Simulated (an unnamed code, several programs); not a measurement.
Cs2AgInBr6, elpasolite, relaxed with PBE in the unnamed code (plane waves, PAW): it is cubic, Fm-3m (No. 225); a = 11.204 Å in the conventional setting, 35.16 Å³ an atom. Cs has 12 Br at 3.96 Å; Ag has 6 Br at 2.87 Å; In has 6 Br at 2.74 Å; Br has 1 In at 2.74 Å and 1 Ag at 2.87 Å and 4 Cs at 3.96 Å. The cell was then scaled with its shape and fractional coordinates held, which makes it stiffer than a relaxed compression. All values are calculated for a non-magnetic cell, which may be hypothetical.

| V (Å³/atom) | E (meV/atom) |
| --- | --- |
| 33.051 | 11.65 |
| 35.160 | 0.00 |
| 36.215 | 1.98 |
| 37.270 | 8.01 |

Task: Pass a cubic E = c₀ + c₁u + c₂u² + c₃u³, with u = V − 35.424 Å³, through these points.

Result: c₀ = 0.07, c₁ = +0.824, c₂ = 2.112, c₃ = -0.1232 (meV and Å³).

Task: Where is the minimum, and what bulk modulus follows?

Result: dE/du = 0 at u = -0.192, so V₀ = 35.23 Å³. B = V₀ d²E/dV² = 35.23 × (2c₂ + 6c₃u) = 35.23 × 4.365 = 154 meV/Å³, and 1 meV/Å³ is 0.16022 GPa: 25 GPa. A third-order Birch-Murnaghan fit to all five points gives 35.23 Å³ and 24 GPa.

Task: Predict the energy and the pressure at the withheld volume, 34.105 Å³.

Result: With u = -1.319: E ≈ 2.94 meV and P = −dE/dV ≈ +0.86 GPa. The run gives 2.90 meV and, from its stress, +0.86 GPa.

Timing: 5 of the runs behind this (PBE single point; inputs of 10 atoms) took 6.3 to 6.8 s of wall time each (median 6.6 s), on 2 threads of Arm Neoverse V1. Launch command: `dft run input.yaml --threads 2 --pin off --max-ram 3686MiB --backend cpu --events-out ev --progress --plain --runs-dir out`. The hosts were shared with other jobs. The unnamed code was a development build.
